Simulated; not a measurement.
## CaS (Fm-3m): one-shot GW input and result

These are results of G0W0@PBE, plasmon-pole screening, hard PAW set made for 700 eV, not measurements.

Input:

```yaml
crystal:
  lattice:
    - [0.0, 2.745425, 2.745425]
    - [2.745425, 0.0, 2.745425]
    - [2.745425, 2.745425, 0.0]
  atoms:
    - { symbol: Ca, position: [0.0, 0.0, 0.0] }
    - { symbol: S, position: [0.5, 0.5, 0.5] }
basis:
  precision: f64
  xc_grid: 2
  ecutwfc: 700
  ecutrho_ratio: 4
kpoints:
  mp_grid: { grid: [4, 4, 4], shift: [0, 0, 0] }
hamiltonian:
  xc: pbe
  dispersion: none
  pseudopotentials:
    kind: paw
    paw:
      Ca: "pseudopotentials/Ca.paw"
      S: "pseudopotentials/S.paw"
magnetization:
  spin_polarized: false
scf:
  lower_state_search: "off"
  max_iter: 200
  occupations: { method: fixed }
  convergence: { dr2_threshold: "1e-10 eV" }
output: {}
gw:
  n_empty_bands: 266
  ecut_chi: 200
  ecutfock_ratio: 2
  qp_bands: [v7, c2]
  plasmon_pole_fit_frequency: 16.33
```

Levels count from the highest filled Kohn-Sham level listed; ε_QP = ε_KS + Z(Σ − Vxc). VB is the top filled band, CB the lowest empty one. Points in brackets are given in fractions of the reciprocal vectors.

```csv
k,band,ε_KS (eV),Σx − Vxc (eV),Σc (eV),Z,ε_QP (eV)
Γ,VB,0.00,-2.85,1.66,0.78,-0.92
Γ,CB,4.10,6.05,-4.62,0.80,5.25
"(0, -0.5, -0.5)",CB,2.06,4.79,-3.91,0.81,2.77
Γ,CB+1,4.10,6.05,-4.62,0.80,5.25
```

The gap (from Γ to k = (0, -0.5, -0.5)) opens from 2.06 eV to 3.70 eV.

Electronic (ion-clamped) dielectric constant on this mesh, from the head of the inverse dielectric matrix: 5.5.

The cell is a model at fixed atoms and needn't be the relaxed known crystal. The mesh is coarse, so these are values at the stated settings, not converged ones. Band sums or response are cut, so the gap isn't at its basis limit. The gap is read on the mesh, and the crystal's band edges can lie off it. Meshes this coarse can overestimate the dielectric constant by a tenth and more.
